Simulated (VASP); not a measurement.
# NaI: G0W0, by functional

NaI, Fm-3m (no. 225), 2 atoms in the cell.

| Functional | Quasiparticle gap on the mesh (eV) | Gap of the starting point on the mesh (eV) | Quasiparticle gap at the zone centre (eV) | Starting gap at the zone centre (eV) | Correction of the gap between the band edges on the mesh (eV) |
|---|---|---|---|---|---|
| LDA | 5.52 | 3.34 | 5.52 | 3.34 | 2.18 |
| PBE | 5.70 | 3.63 | 5.70 | 3.63 | 2.07 |
| PBEsol | 5.62 | 3.52 | 5.62 | 3.52 | 2.10 |
| r2SCAN | 6.08 | 4.28 | 6.08 | 4.28 | 1.80 |
| HSE06 | 6.19 | 4.68 | 6.19 | 4.68 | 1.51 |
| PBE0 | 6.44 | 5.36 | 6.44 | 5.36 | 1.08 |
| SCAN | 6.03 | 4.24 | 6.03 | 4.24 | 1.79 |
| B3LYP | 6.35 | 5.08 | 6.35 | 5.08 | 1.27 |

Limits: spin-orbit coupling is left out, which can change the gap by several tenths of an eV or more with I; the gaps are those between levels on the mesh, so a band edge that lies off it isn't seen.

## Input of the first row

INCAR.step1:
```
PREC = Accurate
ENCUT = 450
ISMEAR = 0
SIGMA = 0.05
LASPH = T
LREAL = F
GGA = CA
ALGO = Normal
EDIFF = 1E-8
NELM = 150
LWAVE = T
LCHARG = F
KPAR = 4
```

INCAR.step2, as INCAR.step1 but for:
```
- ALGO = Normal
- NELM = 150
+ ALGO = Exact
+ NELM = 1
+ ISTART = 1
+ NBANDS = 236
+ LOPTICS = T
```

INCAR.step3:
```
PREC = Accurate
ENCUT = 450
ISMEAR = 0
SIGMA = 0.05
LASPH = T
LREAL = F
GGA = CA
ALGO = EVGW0
NBANDS = 236
NBANDSGW = 12
ENCUTGW = 130
NOMEGA = 96
PRECFOCK = Fast
ISTART = 1
LWAVE = F
LCHARG = F
NELMGW = 1
OMEGAMAX = 20
KPAR = 4
```

KPOINTS:
```
k-points
0
Gamma
  4 4 4
```

POSCAR:
```
NaI
1.0
    0.0000000000      3.2364000000      3.2364000000
    3.2364000000      0.0000000000      3.2364000000
    3.2364000000      3.2364000000      0.0000000000
I Na
1 1
Direct
    0.5000000000      0.5000000000      0.5000000000
    0.0000000000      0.0000000000      0.0000000000
```

Commands (each step's output is kept before the next begins):
```
cat potpaw_LDA.64/I_GW/POTCAR potpaw_LDA.64/Na_sv_GW/POTCAR > POTCAR
cp INCAR.step1 INCAR
mpirun -np 4 vasp_std > vasp.out
cp INCAR.step2 INCAR
mpirun -np 4 vasp_std > vasp.out
cp INCAR.step3 INCAR
mpirun -np 4 vasp_std > vasp.out
```

Changes of row 7 against the first:
```
(all steps)
- GGA = CA
+ METAGGA = SCAN
+ LMIXTAU = True
- cat potpaw_LDA.64/I_GW/POTCAR potpaw_LDA.64/Na_sv_GW/POTCAR > POTCAR
+ cat potpaw_PBE.64/I_GW/POTCAR potpaw_PBE.64/Na_sv_GW/POTCAR > POTCAR
```

VASP 6.6.1 took 56 s on 4 cores (AMD EPYC 9R45 (Zen 5)), a shared host.
